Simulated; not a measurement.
(10−10) slab of wurtzite InAs, 27.3 Å thick as cut, bare faces

PAW, plane waves, no spin–orbit coupling unless named; atoms relaxed with PBEsol, the curve by HSE06. The curve holds the local part of the PAW potentials, so its shape inside matter depends on the files.

```xyz
32
Lattice="0.0000 0.0000 7.0569 4.2960 0.0000 0.0000 0.0000 40.2832 0.0000" Properties=species:S:1:pos:R:3 pbc="T T T"
In    0.0024    7.6493    6.9333
In    2.1506   11.4475    7.0143
In    0.0024   15.1804    7.0320
In    2.1513   18.8996    7.0350
In    0.0034   22.6161    7.0372
In    2.1509   26.3254    7.0423
In    0.0050   30.0249    7.0412
In    2.1516   33.1863    0.4168
In    2.1528    7.1026    3.9426
In    0.0031   10.2639    3.5100
In    2.1508   13.9639    3.5116
In    0.0027   17.6731    3.5074
In    2.1506   21.3889    3.5069
In    0.0037   25.1089    3.5045
In    2.1511   28.8417    3.4880
In    0.0043   32.6397    3.4076
As    0.0042    7.7550    2.5904
As    2.1513   11.4887    2.6074
As    0.0027   15.1941    2.6176
As    2.1507   18.9089    2.6197
As    0.0025   22.6268    2.6216
As    2.1514   26.3503    2.6253
As    0.0032   30.0956    2.6330
As    2.1521   34.0683    2.8073
As    2.1507    6.2208    6.3329
As    0.0025   10.1932    6.1591
As    2.1505   13.9394    6.1519
As    0.0033   17.6622    6.1491
As    2.1514   21.3804    6.1490
As    0.0031   25.0951    6.1474
As    2.1527   28.8004    6.1384
As    0.0038   32.5338    6.1216
```

Planar mean of the electrostatic potential energy along the normal, from the vacuum level:

(z (Å), v (eV)): (0.00, 0.00), (0.30, 0.00), (0.75, 0.00), (1.04, 0.00), (1.34, 0.00), (1.64, 0.00), (2.09, 0.00), (2.39, 0.00), (2.69, 0.00), (2.98, 0.00), (3.43, -0.01), (3.73, -0.02), (4.03, -0.05), (4.33, -0.11), (4.77, -0.36), (5.07, -0.79), (5.37, -1.83), (5.67, -3.07), (6.12, -4.13), (6.42, -6.13), (6.71, -8.93), (7.01, -11.42), (7.46, -11.95), (7.76, -10.39), (8.06, -8.43), (8.50, -4.85), (8.80, -2.84), (9.10, -2.64), (9.40, -4.22), (9.85, -7.24), (10.15, -8.13), (10.44, -9.15), (10.74, -10.60), (11.19, -9.43), (11.49, -8.32), (11.79, -7.54), (12.08, -5.98), (12.53, -2.78), (12.83, -2.63), (13.13, -4.28), (13.43, -6.63), (13.88, -8.17), (14.17, -9.12), (14.47, -10.54), (14.77, -10.10), (15.22, -8.29), (15.52, -7.55), (15.81, -5.95), (16.26, -2.76), (16.56, -2.67), (16.86, -4.42), (17.16, -6.75), (17.61, -8.21), (17.90, -9.16), (18.20, -10.53), (18.50, -10.01), (18.95, -8.26), (19.25, -7.51), (19.54, -5.85), (19.84, -3.42), (20.29, -2.71), (20.59, -4.53), (20.89, -6.83), (21.19, -7.91), (21.63, -9.21), (21.93, -10.56), (22.23, -9.94), (22.53, -8.62), (22.98, -7.46), (23.27, -5.74), (23.57, -3.33), (23.87, -2.52), (24.32, -4.64), (24.62, -6.89), (24.92, -7.94), (25.36, -9.30), (25.66, -10.62), (25.96, -9.91), (26.26, -8.59), (26.71, -7.38), (27.00, -5.61), (27.30, -3.24), (27.60, -2.51), (28.05, -4.71), (28.35, -6.89), (28.65, -7.94), (28.94, -8.77), (29.39, -10.72), (29.69, -9.96), (29.99, -8.59), (30.29, -7.74), (30.73, -5.49), (31.03, -3.22), (31.33, -2.54), (31.63, -3.58), (32.08, -7.37), (32.38, -9.38), (32.67, -11.25), (33.12, -12.08), (33.42, -10.36), (33.72, -7.56), (34.02, -4.98), (34.46, -3.43), (34.76, -2.55), (35.06, -1.23), (35.36, -0.54), (35.81, -0.16), (36.11, -0.07), (36.40, -0.03), (36.70, -0.01), (37.15, 0.00), (37.45, 0.00), (37.75, 0.00), (38.05, 0.00), (38.49, 0.00), (38.79, 0.00), (39.09, 0.00), (39.39, 0.00), (39.84, 0.00), (40.13, 0.00)

**Question.** How far below the vacuum level do the top filled and the lowest empty level lie, by each functional?

**Answer.** PBEsol: 4.83 and 4.72 eV (gap 0.11 eV, a 4×6×1 mesh); HSE06: 5.20 and 4.43 eV (gap 0.77 eV, a 3×4×1 mesh). Either level can be a surface state and not a band edge of the crystal.

Wall times: PBEsol single point (4 atoms), 3.5 s; PBEsol relaxation (32 atoms), 29 s; HSE06 single point (2 runs, 4 to 32 atoms), 98 s to 2.1 min each. They ran on one NVIDIA GB300 GPU, with 8 threads of Arm Neoverse V2. Launch command: `dft run in.yaml --threads 8 --pin off --max-ram 118750MiB --runs-dir r --events-out ev --progress --plain --backend cuda --devices 0,`. This isn't a like-for-like benchmark. The hosts were shared, so the times are rough. The program was a development build.
